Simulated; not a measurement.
**How far is PAW off for BaF$_{2}$?**

```yaml
crystal:
  lattice:
    - [4.20259, 0.00000, 0.00000]
    - [-2.10130, 3.63955, 0.00000]
    - [0.00000, 0.00000, 5.40998]
  atoms:
    - { symbol: Ba, position: [0.00000, 0.00000, 0.00000] }
    - { symbol: F, position: [0.33333, 0.66667, 0.18130] }
    - { symbol: F, position: [0.66667, 0.33333, 0.81870] }
```

Atoms are numbered in the order listed.

The structure comes from a relaxation in the same program, started in the CdI2 type, and has space group P-3m1. Whether it is a known phase or the ground state wasn't checked.

Spin–orbit coupling is left out, though it moves levels of the heavy atoms by tenths of an eV or more.

Levels of theory: DFT, PBE, PAW with the program's default frozen-core files, scalar-relativistic; DFT, PBE, all-electron PAW with datasets made for the crystal, scalar-relativistic; DFT, PBE, all-electron LAPW, scalar-relativistic.

For PAW: a Γ-centred 12×12×7 k mesh, Fermi–Dirac smearing of 0.08 eV, cutoff 420 eV, no spin polarisation. The crystal-made all-electron datasets (AE datasets) take a cutoff of 300 eV at this cell. LAPW targets a basis error of 0.5 meV/atom. The runs share mesh, smearing and spin set-up. Plane-wave (PAW) pressures include the program's estimate of the Pulay term.

Stress and pressure are positive in compression.

No spin–orbit coupling: at heavy atoms the gradients can be off by tens of per cent for that reason.

Levels count from the top of the valence band.

```tsv
quantity	PAW	AE datasets	LAPW
pressure (GPa)	0.02	0.02	0.02
band gap (eV)	5.772	5.771	5.771
highest filled level at M (eV)	-0.038	-0.038	-0.038
lowest empty level at M (eV)	7.180	7.179	7.179
highest filled level at Γ (eV)	-0.022	-0.022	-0.022
lowest empty level at Γ (eV)	5.772	5.771	5.771
field gradient Vzz at Ba1 (10²¹ V/m²)	21.33	21.34	–
field gradient Vzz at F2 (10²¹ V/m²)	-0.43	-0.42	–
```

PAW's pressure differs from the LAPW value by about 0.01 GPa or less.

Time and hardware: 3 timed runs behind this (inputs of 3 atoms) took 29 to 75 s of wall time each, on one thread (processor not recorded). The program was a development build.
